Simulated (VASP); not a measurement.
# AlN: convergence, spontaneous polarisation by Berry phases

AlN, P6_3mc (no. 186), 4 atoms in the cell. PBEsol, Berry-phase polarisation along a path; PAW potentials Al, N (PBE set). VASP 6.6.1.

Wanted: polarisation against the centrosymmetric parent within 0.01 C/m²; energy over the polar cell at the parent within 0.002 eV/atom.

Geometry: relaxed with this functional.

Polarisation against the centrosymmetric parent: it's counted from the planar hexagonal cell (step 0 of the path), so it is far larger than values against zinc blende.

The series start from Points on the path: 5; k mesh: 8x8x4; Plane-wave cutoff (eV): 520; SCF threshold (eV): 1e-6; Projectors in real space: False. Each series keeps the choices made before it, and each single choice may use up half of a tolerance. Times cover all steps of a run.

## Points on the path

| Points on the path | Polarisation against the centrosymmetric parent (C/m²) | Energy over the polar cell at the parent (eV/atom) |
|---|---|---|
| 3 | 1.337 | 0.2620 |
| 5 | 1.337 | 0.2620 |
| 9 (reference) | 1.337 | 0.2620 |

Chosen: 3, the loosest value from which every tighter one stays within half of the tolerance.

## k mesh

| k mesh | Polarisation against the centrosymmetric parent (C/m²) | Energy over the polar cell at the parent (eV/atom) | Time (s) |
|---|---|---|---|
| 4x4x2 | 1.340 | 0.2603 | 12 |
| 4x4x4 | 1.337 | 0.2591 | 15 |
| 6x6x4 | 1.337 | 0.2618 | 24 |
| 8x8x4 | 1.337 | 0.2620 | 28 |
| 10x10x6 | 1.336 | 0.2619 | 62 |
| 12x12x6 (reference) | 1.336 | 0.2619 | 105 |

Chosen: 6x6x4.

## Plane-wave cutoff (eV)

| Plane-wave cutoff (eV) | Polarisation against the centrosymmetric parent (C/m²) | Energy over the polar cell at the parent (eV/atom) | Time (s) |
|---|---|---|---|
| 320 | 1.337 | 0.2627 | 19 |
| 400 | 1.337 | 0.2635 | 19 |
| 460 | 1.337 | 0.2620 | 13 |
| 520 | 1.337 | 0.2618 | 24 |
| 640 (reference) | 1.337 | 0.2620 | 32 |

Chosen: 460.

## SCF threshold (eV)

| SCF threshold (eV) | Polarisation against the centrosymmetric parent (C/m²) | Energy over the polar cell at the parent (eV/atom) | Time (s) |
|---|---|---|---|
| 1e-5 | 1.337 | 0.2620 | 16 |
| 1e-6 | 1.337 | 0.2620 | 13 |
| 1e-7 (reference) | 1.337 | 0.2620 | 20 |

Chosen: 1e-5.

The chosen value ran slower here than the next tighter one.

## Projectors in real space

| Projectors in real space | Polarisation against the centrosymmetric parent (C/m²) | Energy over the polar cell at the parent (eV/atom) | Time (s) |
|---|---|---|---|
| False | 1.337 | 0.2620 | 16 |
| Auto | 1.337 | 0.2620 | 24 |

Chosen: False; no other choice that stays within half of the tolerance saves 30 % of the time.

## All choices together

| Input | Polarisation against the centrosymmetric parent (C/m²) | Energy over the polar cell at the parent (eV/atom) |
|---|---|---|
| program defaults, k mesh 6x6x4 (naive) | no result | no result |
| chosen settings | 1.337 | 0.2620 |
| reference settings throughout | 1.336 | 0.2621 |

The tolerance is met.

## The input

INCAR:
```
PREC = Accurate
ENCUT = 460
EDIFF = 1E-5
ISMEAR = 0
SIGMA = 0.02
LREAL = F
LASPH = T
ALGO = Normal
NELM = 120
LWAVE = F
LCHARG = F
GGA = PS
LCALCPOL = T
DIPOL = 0.127 0.213 0.319
KPAR = 1
```

KPOINTS:
```
Automatic mesh
0
Gamma
  6 6 4
  0 0 0
```

POSCAR.step1:
```
AlN
 1.0000000000000000
     3.1132604146465939    0.0000000000000000    0.0000000000000000
    -1.5566302073232969    2.6961626076994727    0.0000000000000000
     0.0000000000000000    0.0000000000000000    4.9824753376386726
 Al  N
   2   2
Direct
  0.6666666667000030  0.3333333332999969  0.4400000000000012
  0.3333333332999970  0.6666666667000029  0.9400000000000013
  0.6666666667000030  0.3333333332999969  0.9400000000000013
  0.3333333332999970  0.6666666667000029  0.4400000000000013
```

POSCAR.step2:
```
AlN
 1.0000000000000000
     3.1132604146465939    0.0000000000000000    0.0000000000000000
    -1.5566302073232969    2.6961626076994727    0.0000000000000000
     0.0000000000000000    0.0000000000000000    4.9824753376386726
 Al  N
   2   2
Direct
  0.6666666667000030  0.3333333332999969  0.4695002423593716
  0.3333333332999970  0.6666666667000029  0.9695002423593716
  0.6666666667000030  0.3333333332999969  0.9104997576406308
  0.3333333332999970  0.6666666667000029  0.4104997576406308
```

POSCAR.step3:
```
AlN
 1.0000000000000000
     3.1132604146465939    0.0000000000000000    0.0000000000000000
    -1.5566302073232969    2.6961626076994727    0.0000000000000000
     0.0000000000000000    0.0000000000000000    4.9824753376386726
 Al  N
   2   2
Direct
  0.6666666667000030  0.3333333332999969  0.4990004847187420
  0.3333333332999970  0.6666666667000029  0.9990004847187421
  0.6666666667000030  0.3333333332999969  0.8809995152812604
  0.3333333332999970  0.6666666667000029  0.3809995152812604
```

Commands (each step's output is kept before the next begins):
```
cat potpaw_PBE.64/Al/POTCAR potpaw_PBE.64/N/POTCAR > POTCAR
cp POSCAR.step1 POSCAR
mpirun -np 4 vasp_std > vasp.out
rm WAVECAR CHG
cp POSCAR.step2 POSCAR
mpirun -np 4 vasp_std > vasp.out
rm WAVECAR CHG
cp POSCAR.step3 POSCAR
mpirun -np 4 vasp_std > vasp.out
```

Limits: two points leave the branch of the polarisation undecided; differences of forces, stresses or dipoles magnify SCF noise, so a threshold of 1e-7 eV is safer than a looser one that happens to pass; the cell was relaxed beforehand at a higher cutoff and on a dense mesh; whether these settings would do for relaxing it wasn't tried.

The chosen input took VASP 6.6.1 16 s on 4 cores (Intel Xeon Platinum 8375C @ 2.90GHz (Ice Lake)), a shared host.

## An input that fails: wide smearing, so the filled bands are not separate

VASP's message: The calculation of the macroscopic polarization by means of the Berry-phase expressions (LCALCPOL=.TRUE.) requires your system to be insulating. This does not seem to be the case. VASP will skip this part of your ….

Changes against the starting input:
```
(all steps)
- ISMEAR = 0
- SIGMA = 0.02
+ ISMEAR = -1
+ SIGMA = 1.0
```
